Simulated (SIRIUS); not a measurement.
Crystal: CuO.

```
CELL_PARAMETERS angstrom
2.55255 0.00000 0.00000
0.00000 2.55255 0.00000
0.00000 0.00000 2.55255
ATOMIC_POSITIONS crystal
Cu 0.00000 0.00000 0.00000
O 0.50000 0.50000 0.50000
```

Measurements of this composition are mostly on another form, of space group No. 15.

```yaml
Program: SIRIUS 7.12.0
Task: relaxation of cell and atoms
Functional: PBE
Dispersion: D3(BJ)
Potentials_or_basis: PseudoDojo 0.4.1 PBE standard (scalar relativistic)
Cutoff: 1254 eV
Density_cutoff: 5016 eV
k_mesh: 5 × 5 × 5
Occupations: fermi-dirac, width 0.05 eV
Spin: no spin polarisation
```

At the start: pressure 14.0 GPa; volume 8.32 Å³/atom.

Q: How do energy, volume and symmetry change on relaxing?

A: Over 4 steps the energy falls by 22.6 meV/atom and the volume is 8.86 Å³/atom (+6.6 %); space group Pm-3m (No. 221, to 0.05 Å).

The path:
```tsv
step	energy change (eV)	largest force (eV/Å)	pressure (GPa)	volume (Å³)
1	0.0000	0.0000	13.98	16.63
2	-0.0197	0.0000	10.19	16.89
3	-0.0450	0.0000	0.74	17.66
4	-0.0451	0.0000	0.05	17.72
```

Final structure:
```
CELL_PARAMETERS angstrom
2.60720 0.00000 0.00000
0.00000 2.60720 0.00000
0.00000 0.00000 2.60720
ATOMIC_POSITIONS crystal
Cu 0.00000 0.00000 0.00000
O 0.50000 0.50000 0.50000
```

Caveat: the k mesh is coarse (spacing up to 0.49 Å⁻¹), so the values aren't converged; an odd number of electrons without spin polarisation forces a metal; a magnetic or distorted state may lie lower; the run has no spin polarisation; pairwise dispersion overbinds metals, which lowers pressure and volume.

Timing: the PBE+D3(BJ) cell relaxation behind this (2 atoms in its input) took 28 s of wall time on one thread of AMD EPYC 7B13 (Zen 3). The host was shared with other jobs.
